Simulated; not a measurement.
# How the conductance of W/SiC/W changes with thickness, part 4 of 7

How fast does the current through W/SiC/W fall with each added layer? Both electrodes are W bcc(001); the barrier is SiC zinc blende(001) (C and C faces). In the first transport cell, after relaxation, the nearest pair of electrode and barrier is W–C at 2.39 Å, at a slant, at the lower face and W–C at 2.39 Å, at a slant, at the upper one. All share a net of side 3.134 Å, which strains the lower electrode by -1.1 % and the barrier by +1.2 %, against typed lattice constants near PBE's. The first steps treat the bulk electrodes alone.

PBE DFT, plane waves, PAW files (the session's first sound run).

So far, transmission at the Fermi level (a spin, zone mean): step 4 (transmission over a wide range of energy) 0.0272. Also channels of the lower lead: step 4 1.32.

## Step 5: Conductance on a fine mesh, atomic planes in the barrier 5, gap between the electrodes 6.6 Å

Level of this step: PBE DFT, plane waves, PAW files; ballistic transmission by layer matching between semi-infinite leads.

System of this step: W/SiC/W. The cell holds 27 atoms: 22 W, 3 C and 2 Si. Its edges and angles: a = 3.134 Å, b = 3.134 Å, c = 52.839 Å, α = 90.0°, β = 90.0°, γ = 90.0°. Regions: left electrode, 11 atoms (11 W); barrier, 5 atoms (3 C and 2 Si); right electrode, 11 atoms (11 W). Vacuum lies along c.

The conductance needs T(E) within ten thermal energies of the Fermi level, on steps under 1.5 kT, and a finer mesh (26×26), since the current can rest on few wavevectors.

File input.yaml:

```yaml
crystal:
  lattice:
    - [3.134, 0.0, 0.0]
    - [0.0, 3.134, 0.0]
    - [0.0, 0.0, 52.8394328884]
  atoms:
    - { symbol: W, position: [0.0, 0.0, 0.1324768192] }
    - { symbol: W, position: [0.5, 0.5, 0.1629899664] }
    - { symbol: W, position: [0.0, 0.0, 0.1935031136] }
    - { symbol: W, position: [0.5, 0.5, 0.2240162607] }
    - { symbol: W, position: [0.0, 0.0, 0.2545294079] }
    - { symbol: W, position: [0.5, 0.5, 0.285042555] }
    - { symbol: W, position: [0.0, 0.0, 0.3155557022] }
    - { symbol: W, position: [0.5, 0.5, 0.3460688494] }
    - { symbol: W, position: [0.0, 0.0, 0.3765819965] }
    - { symbol: W, position: [0.5, 0.5, 0.4070951437] }
    - { symbol: W, position: [0.0, 0.0, 0.4375648018] }
    - { symbol: C, position: [0.5, 0.5, 0.4546804808] }
    - { symbol: Si, position: [0.5, 0.0, 0.4783602872] }
    - { symbol: C, position: [0.0, 0.0, 0.4995506353] }
    - { symbol: Si, position: [0.0, 0.5, 0.5216397216] }
    - { symbol: C, position: [0.5, 0.5, 0.5453195232] }
    - { symbol: W, position: [0.0, 0.0, 0.5624352011] }
    - { symbol: W, position: [0.5, 0.5, 0.5929048563] }
    - { symbol: W, position: [0.0, 0.0, 0.6234180035] }
    - { symbol: W, position: [0.5, 0.5, 0.6539311506] }
    - { symbol: W, position: [0.0, 0.0, 0.6844442978] }
    - { symbol: W, position: [0.5, 0.5, 0.714957445] }
    - { symbol: W, position: [0.0, 0.0, 0.7454705921] }
    - { symbol: W, position: [0.5, 0.5, 0.7759837393] }
    - { symbol: W, position: [0.0, 0.0, 0.8064968864] }
    - { symbol: W, position: [0.5, 0.5, 0.8370100336] }
    - { symbol: W, position: [0.0, 0.0, 0.8675231808] }
kpoints:
  mp_grid: { grid: [10, 10, 1] }
scf:
  occupations: { method: fermi_dirac, width: 0.1 }
  max_iter: 150
hamiltonian:
  xc: pbe
output:
  transmission:
    kmesh: [26, 26]
    e_range: [-0.26, 0.27]
    de: 0.0375
    leads: [[4, 5], [21, 22]]
```

On the command line:

```console
$ dft run input.yaml --threads 4 --pin off --max-ram 12288MiB --backend cpu --events-out ev --progress --plain --runs-dir out
```

Numbers of over 12 decimals in the logs are rounded to 6 here.

Log:

```text
[...]
Crystal: 27 atoms, lattice volume = 518.987 Å³
Basis set: ecut = 420 eV, 10241 PW (Γ)
Bands: 197, of which v1, the nominal top of the filled ones, is band 164 counted from 1 (163 counted from 0)
Symmetry: 4 space group operations
[...]
k-points: 36 of 100
[...]
SCF iter   1: F=—  HF=-230482.059530 eV  |F-HF|=—  |Δ(HF+E_count)|=         —  Δρ=1.10e-2  dr2=6.56e1  ethr=1.77e-3  ⟨swp⟩=7.7  Hψ=32428  notcnv=0
[...]
SCF iter   9: F=-230481.781371 eV  HF=-230481.781371 eV  |F-HF|=3.18e-8  |Δ(HF+E_count)|=   4.87e-8  Δρ=1.95e-6  dr2=4.99e-8  ethr=3.05e-11  ⟨swp⟩=10.3  Hψ=20674  notcnv=0
SCF 1 converged in 9 iterations: F = -230481.781371 eV  dr2 = 4.99e-8
[...]
transmission: 922 of 9212 steps passed
transmission: 1843 of 9212 steps passed
[...]
transmission: 9212 of 9212 steps passed
SCF converged after 9 iterations
Free energy (F): -230481.781371 eV
[...]
Internal energy: -230481.255242 eV  (E = F + TS)
E sigma→0 (E₀):  -230481.518306 eV
Entropy (-TS):   -0.526129 eV (-19.486 meV/atom)
Fermi energy:    15.322787 eV
[...]
--- Band table (eV; the first three rows and the last of 36) ---
  k-point 0: bands = [... 160 lower, 14.7793, 14.9743, 14.9755, 15.0178, 15.0181, 15.2551, 15.2558, 15.2932, ... 29 higher]
  k-point 1: bands = [... 160 lower, 14.9408, 15.0583, 15.0801, 15.2214, 15.2656, 15.2763, 15.2926, 15.3741, ... 29 higher]
  k-point 2: bands = [... 160 lower, 15.0697, 15.1175, 15.2061, 15.4194, 15.4426, 15.5147, 15.6065, 15.6149, ... 29 higher]
  k-point 35: bands = [... 160 lower, 15.8017, 15.8020, 16.4654, 17.3167, 17.3167, 17.5970, 17.5970, 17.5976, ... 29 higher]
--- Transmission ---
  basis      : 89 plane waves across, 47 finite elements along
  points     : 196, standing for a mesh of 26 x 26
  filling    : by the input's occupations and mesh, since the crystals that have channels conduct as metals do. If one of these is a semiconductor, that mesh has misplaced its level
[...]
filled         : 48.9 meV under the level at which it is neutral
    channels       : 1.210059e0 a spin
    conductance    : 9.4784e14 S/m² at 300 K; may be off by some 0.0 % by where its bands' edges are placed, 5.6 % from the k-mesh, 2.5 % from the distance to neutral
    slowest decay  : 0.0522 /Å at (0.4231, 0.1154)
[...]
filled         : 51.5 meV under the level at which it is neutral
    channels       : 1.198225e0 a spin
[...]
slowest decay  : 0.0566 /Å at (0.2308, 0.2308)
  junction   : crystal 0 to crystal 1, 14.95 to 37.67 Å
    transmission   : 1.194150e-1 a spin
    conductance    : 9.1679e13 S/m² at 300 K (8.1862e13 on every other point, 9.1564e13 on every other energy)
    error estimate : 0.1 % from the energy spacing and 1.1 % from band edges of the leads and from resonances (wavevectors taken as independent; lower de), 19.9 % from the k-mesh, 63.8 % from the steps of its leads' Hamiltonians or their offsets (lay more layers), 0.5 % from the distance to neutral
    resistance     : 9.8507e-3 Ω µm² beyond half of each lead's own
```

Wall time 7.1 min (4 threads of Arm Neoverse V2, shared host); peak memory 3.8 GiB.

Numbers from this step:

```yaml
free_energy: -230481.7814 eV
fermi_energy: 15.32 eV
transmission_at_the_fermi_level_a_spin_zone_mean: 0.1194
channels_of_the_lower_lead: 1.210
channels_of_the_upper_lead: 1.198
potential_step_in_the_lower_lead: 56.8 meV
ballistic_conductance_of_the_lower_lead: 9.48e14 S/m²
potential_step_in_the_upper_lead: 27.2 meV
ballistic_conductance_of_the_upper_lead: 9.46e14 S/m²
junction_conductance: 9.17e13 S/m²
error_estimates_by_source_in_the_log_s_order: 0.1, 1.1, 19.9, 63.8, 0.5 %
resistance_area_product_beyond_the_leads: 0.009851 Ω um²
```

One spin. Table of transmission, zone mean by energy, zero at the Fermi level:

| energy (eV) | transmission, zone mean |
| --- | --- |
| -0.260 | 0.120 |
| -0.223 | 0.114 |
| -0.185 | 0.0975 |
| -0.147 | 0.107 |
| -0.110 | 0.0969 |
| -0.072 | 0.106 |
| -0.035 | 0.120 |
| 0.003 | 0.119 |
| 0.040 | 0.121 |
| 0.077 | 0.109 |
| 0.115 | 0.119 |
| 0.152 | 0.125 |
| 0.190 | 0.152 |
| 0.228 | 0.156 |
| 0.265 | 0.161 |

One spin. Table of open channels, zone mean by energy, zero at the Fermi level:

```csv
energy (eV),lower lead,upper lead
-0.260,1.09,1.09
-0.223,1.14,1.14
-0.185,1.14,1.14
-0.147,1.12,1.13
-0.110,1.13,1.13
-0.072,1.16,1.14
-0.035,1.18,1.18
0.003,1.21,1.20
0.040,1.23,1.25
0.077,1.26,1.24
0.115,1.22,1.22
0.152,1.25,1.24
0.190,1.33,1.33
0.228,1.36,1.36
0.265,1.43,1.46
```

Transmission over k1 and k2. At 0.0025 eV from the Fermi level.

Ten even steps from '0' (0.000) to '9' (0.997):
```
00000000000222220000000000
00000000000002000000000000
00000000000000000000000000
00000000000300030000000000
00000000001028201000000000
00000000080058500800000000
00000000320040400230000000
00000003251110111523000000
00000082510010100152800000
00000100100477740010010000
22002000104965694010002002
32000254117610167114520002
32200870007500057000780022
32000254117610167114520002
22002000104965694010002002
00000100100477740010010000
00000082510010100152800000
00000003251110111523000000
00000000320040400230000000
00000000080058500800000000
00000000001028201000000000
00000000000300030000000000
00000000000000000000000000
00000000000002000000000000
00000000000222220000000000
00000000000233320000000000
```
Columns: k1 (b1) from -0.5 to 0.462; rows upwards: k2 (b2) from -0.5 to 0.462.

G = 9.2e13 S/m² (1/G = 0.0109 Ω µm²). The largest error estimate is 64 %, from the leads' potential steps. In the worse lead the potential repeats within 57 meV, which the program flags as too much for a lead, so G carries that doubt. By hand, Landauer's formula with T at one energy: G = (e²/h) ΣT / A = 3.874e-5 S × 0.239 / 9.822 Å² = 9.4e13 S/m², with T summed over both spins. The printed value averages T over the Fermi window and is 0.97 times this.

## Step 6: Conductance on a fine mesh, atomic planes in the barrier 7, gap between the electrodes 8.74 Å

System of this step: W/SiC/W. The cell holds 29 atoms: 22 W, 4 C and 3 Si. Cell: a = 3.134 Å, b = 3.134 Å, c = 54.980 Å, α = 90.0°, β = 90.0°, γ = 90.0°. Regions: left electrode, 11 atoms (11 W); barrier, 7 atoms (4 C and 3 Si); right electrode, 11 atoms (11 W). Vacuum lies along c.

Barrier layers are added or taken out in the middle, and the relaxed faces stay.

File input.yaml:

```yaml
crystal:
  lattice:
    - [3.134, 0.0, 0.0]
    - [0.0, 3.134, 0.0]
    - [0.0, 0.0, 54.9796407067]
  atoms:
    - { symbol: W, position: [0.0, 0.0, 0.1273198571] }
    - { symbol: W, position: [0.5, 0.5, 0.1566452105] }
    - { symbol: W, position: [0.0, 0.0, 0.1859705639] }
    - { symbol: W, position: [0.5, 0.5, 0.2152959172] }
    - { symbol: W, position: [0.0, 0.0, 0.2446212706] }
    - { symbol: W, position: [0.5, 0.5, 0.273946624] }
    - { symbol: W, position: [0.0, 0.0, 0.3032719773] }
    - { symbol: W, position: [0.5, 0.5, 0.3325973307] }
    - { symbol: W, position: [0.0, 0.0, 0.361922684] }
    - { symbol: W, position: [0.5, 0.5, 0.3912480374] }
    - { symbol: W, position: [0.0, 0.0, 0.4205315947] }
    - { symbol: C, position: [0.5, 0.5, 0.4369810068] }
    - { symbol: Si, position: [0.5, 0.0, 0.4597390228] }
    - { symbol: C, position: [0.0, 0.0, 0.4801044883] }
    - { symbol: Si, position: [0.0, 0.5, 0.5000000099] }
    - { symbol: C, position: [0.5, 0.5, 0.5198955228] }
    - { symbol: Si, position: [0.5, 0.0, 0.5402609856] }
    - { symbol: C, position: [0.0, 0.0, 0.563018997] }
    - { symbol: W, position: [0.5, 0.5, 0.5794684082] }
    - { symbol: W, position: [0.0, 0.0, 0.6087519626] }
    - { symbol: W, position: [0.5, 0.5, 0.638077316] }
    - { symbol: W, position: [0.0, 0.0, 0.6674026693] }
    - { symbol: W, position: [0.5, 0.5, 0.6967280227] }
    - { symbol: W, position: [0.0, 0.0, 0.726053376] }
    - { symbol: W, position: [0.5, 0.5, 0.7553787294] }
    - { symbol: W, position: [0.0, 0.0, 0.7847040828] }
    - { symbol: W, position: [0.5, 0.5, 0.8140294361] }
    - { symbol: W, position: [0.0, 0.0, 0.8433547895] }
    - { symbol: W, position: [0.5, 0.5, 0.8726801429] }
kpoints:
  mp_grid: { grid: [10, 10, 1] }
scf:
  occupations: { method: fermi_dirac, width: 0.1 }
  max_iter: 150
hamiltonian:
  xc: pbe
output:
  transmission:
    kmesh: [26, 26]
    e_range: [-0.26, 0.27]
    de: 0.0375
    leads: [[4, 5], [23, 24]]
```

Log:

```text
[...]
Crystal: 29 atoms, lattice volume = 540.008 Å³
Basis set: ecut = 420 eV, 10647 PW (Γ)
Bands: 202, of which v1, the nominal top of the filled ones, is band 168 counted from 1 (167 counted from 0)
Symmetry: 8 space group operations
[...]
k-points: 21 of 100
[...]
SCF iter   1: F=—  HF=-231369.001825 eV  |F-HF|=—  |Δ(HF+E_count)|=         —  Δρ=9.95e-3  dr2=3.36e1  ethr=1.77e-3  ⟨swp⟩=7.8  Hψ=19791  notcnv=0
[...]
SCF iter  10: F=-231368.740638 eV  HF=-231368.740638 eV  |F-HF|=1.98e-8  |Δ(HF+E_count)|=   3.55e-8  Δρ=1.43e-6  dr2=3.68e-8  ethr=2.98e-11  ⟨swp⟩=9.7  Hψ=12528  notcnv=0
SCF 1 converged in 10 iterations: F = -231368.740638 eV  dr2 = 3.68e-8
[...]
transmission: 941 of 9408 steps passed
transmission: 1882 of 9408 steps passed
[...]
transmission: 9408 of 9408 steps passed
SCF converged after 10 iterations
Free energy (F): -231368.740638 eV
[...]
Internal energy: -231368.175168 eV  (E = F + TS)
E sigma→0 (E₀):  -231368.457903 eV
Entropy (-TS):   -0.565471 eV (-19.499 meV/atom)
Fermi energy:    15.115497 eV
[...]
--- Band table (eV; the first three rows and the last of 21) ---
  k-point 0: bands = [... 164 lower, 14.7517, 14.7844, 14.7844, 14.8103, 14.8106, 15.0608, 15.0608, 15.0990, ... 30 higher]
  k-point 1: bands = [... 164 lower, 14.8131, 14.8508, 14.8922, 15.0278, 15.0776, 15.0854, 15.1006, 15.1653, ... 30 higher]
  k-point 2: bands = [... 164 lower, 14.8809, 14.9258, 15.0765, 15.2305, 15.3028, 15.3233, 15.4037, 15.4167, ... 30 higher]
  k-point 20: bands = [... 164 lower, 15.6005, 15.6016, 16.4029, 16.4029, 17.1093, 17.1093, 17.3894, 17.3896, ... 30 higher]
--- Transmission ---
  basis      : 89 plane waves across, 48 finite elements along
  points     : 196, standing for a mesh of 26 x 26
[...]
filled         : 48.0 meV under the level at which it is neutral
    channels       : 1.210059e0 a spin
[...]
slowest decay  : 0.0509 /Å at (0.4231, 0.1154)
[...]
filled         : 51.3 meV under the level at which it is neutral
    channels       : 1.198225e0 a spin
[...]
slowest decay  : 0.0566 /Å at (0.2308, 0.2308)
  junction   : crystal 0 to crystal 1, 14.95 to 39.81 Å
    transmission   : 8.130757e-2 a spin
[...]
resistance     : 1.5747e-2 Ω µm² beyond half of each lead's own
```

Wall time 6.1 min (4 threads); peak memory 3.1 GiB.

This step gave:

```yaml
free_energy: -231368.7406 eV
fermi_energy: 15.12 eV
transmission_at_the_fermi_level_a_spin_zone_mean: 0.08131
potential_step_in_the_lower_lead: 57.4 meV
potential_step_in_the_upper_lead: 26.6 meV
junction_conductance: 5.95e13 S/m²
error_estimates_by_source_in_the_log_s_order: 0.6, 1.6, 29.4, 66.6, 5.9 %
resistance_area_product_beyond_the_leads: 0.01575 Ω um²
```

One spin. Table of transmission, zone mean by energy, zero at the Fermi level:

```csv
energy (eV),"transmission, zone mean"
-0.260,0.0815
-0.223,0.0873
-0.185,0.0835
-0.147,0.0897
-0.110,0.0755
-0.072,0.0688
-0.035,0.0748
0.003,0.0813
0.040,0.0736
0.077,0.0629
0.115,0.0692
0.152,0.0696
0.190,0.0782
0.228,0.0866
0.265,0.0863
```

One spin. Open channels, zone mean against energy, zero at the Fermi level:

(Unchanged from step 5.)

G = 6.0e13 S/m² (1/G = 0.0168 Ω µm²), 0.65 times the step before of this kind, a change inside the error estimates. The largest error estimate is 67 %, from the leads' potential steps. In the worse lead the potential repeats within 57 meV, which the program flags as too much for a lead, so G carries that doubt.

## Step 7: Conductance on a fine mesh, 31 atoms

System of this step: W/SiC/W. The cell holds 31 atoms: 22 W, 5 C and 4 Si. Its edges and angles: a = 3.134 Å, b = 3.134 Å, c = 57.120 Å, α = 90.0°, β = 90.0°, γ = 90.0°. Regions: left electrode, 11 atoms (11 W); barrier, 9 atoms (5 C and 4 Si); right electrode, 11 atoms (11 W). Vacuum lies along c.

Barrier layers are added or taken out in the middle, and the relaxed faces stay.

File input.yaml:

```yaml
crystal:
  lattice:
    - [3.134, 0.0, 0.0]
    - [0.0, 3.134, 0.0]
    - [0.0, 0.0, 57.1198485249]
  atoms:
    - { symbol: W, position: [0.0, 0.0, 0.1225493446] }
    - { symbol: W, position: [0.5, 0.5, 0.1507759144] }
    - { symbol: W, position: [0.0, 0.0, 0.1790024842] }
    - { symbol: W, position: [0.5, 0.5, 0.207229054] }
    - { symbol: W, position: [0.0, 0.0, 0.2354556238] }
    - { symbol: W, position: [0.5, 0.5, 0.2636821936] }
    - { symbol: W, position: [0.0, 0.0, 0.2919087634] }
    - { symbol: W, position: [0.5, 0.5, 0.3201353332] }
    - { symbol: W, position: [0.0, 0.0, 0.348361903] }
    - { symbol: W, position: [0.5, 0.5, 0.3765884728] }
    - { symbol: W, position: [0.0, 0.0, 0.4047748126] }
    - { symbol: C, position: [0.5, 0.5, 0.4206078863] }
    - { symbol: Si, position: [0.5, 0.0, 0.4425131884] }
    - { symbol: C, position: [0.0, 0.0, 0.4621155859] }
    - { symbol: Si, position: [0.0, 0.5, 0.4812656477] }
    - { symbol: C, position: [0.5, 0.5, 0.5000000145] }
    - { symbol: Si, position: [0.5, 0.0, 0.5187343713] }
    - { symbol: C, position: [0.0, 0.0, 0.5378844248] }
    - { symbol: Si, position: [0.0, 0.5, 0.5574868197] }
    - { symbol: C, position: [0.5, 0.5, 0.5793921175] }
    - { symbol: W, position: [0.0, 0.0, 0.5952251902] }
    - { symbol: W, position: [0.5, 0.5, 0.6234115272] }
    - { symbol: W, position: [0.0, 0.0, 0.651638097] }
    - { symbol: W, position: [0.5, 0.5, 0.6798646668] }
    - { symbol: W, position: [0.0, 0.0, 0.7080912366] }
    - { symbol: W, position: [0.5, 0.5, 0.7363178064] }
    - { symbol: W, position: [0.0, 0.0, 0.7645443762] }
    - { symbol: W, position: [0.5, 0.5, 0.792770946] }
    - { symbol: W, position: [0.0, 0.0, 0.8209975158] }
    - { symbol: W, position: [0.5, 0.5, 0.8492240856] }
    - { symbol: W, position: [0.0, 0.0, 0.8774506554] }
kpoints:
  mp_grid: { grid: [10, 10, 1] }
scf:
  occupations: { method: fermi_dirac, width: 0.1 }
  max_iter: 150
hamiltonian:
  xc: pbe
output:
  transmission:
    kmesh: [26, 26]
    e_range: [-0.26, 0.27]
    de: 0.0375
    leads: [[4, 5], [25, 26]]
```

Log:

```text
[...]
Crystal: 31 atoms, lattice volume = 561.029 Å³
Basis set: ecut = 420 eV, 11063 PW (Γ)
Bands: 207, of which v1, the nominal top of the filled ones, is band 172 counted from 1 (171 counted from 0)
Symmetry: 8 space group operations
[...]
k-points: 21 of 100
[...]
channels       : 1.210059e0 a spin
[...]
slowest decay  : 0.0515 /Å at (0.1154, 0.4231)
[...]
filled         : 51.7 meV under the level at which it is neutral
    channels       : 1.198225e0 a spin
[...]
slowest decay  : 0.0566 /Å at (0.2308, 0.2308)
  junction   : crystal 0 to crystal 1, 14.95 to 41.95 Å
    transmission   : 3.412422e-2 a spin
[...]
resistance     : 3.7962e-2 Ω µm² beyond half of each lead's own
[key lines of the parts left out:]
SCF converged after 9 iterations
Free energy (F): -232255.877977 eV
Fermi energy:    14.954580 eV
```

Elapsed: 6.8 min, on 4 threads; peak memory 3.3 GiB; 21 min of CPU time.

G = 2.6e13 S/m² (1/G = 0.0390 Ω µm²), 0.43 times the step before of this kind. The largest error estimate is 47 %, from the leads' potential steps. In the worse lead the potential repeats within 57 meV, which the program flags as too much for a lead, so G carries that doubt.

[end of part 4 of 7]

[Logs are printed without paths, hosts, clocks, repeated set-up lines and the standing remarks that a program may print on its own settings, such as how far it seeks lower states.]

[Hosts, paths, dates, database ids (printed as entryN), source tags and the programs' standing remarks are cut or masked in the printed files.]
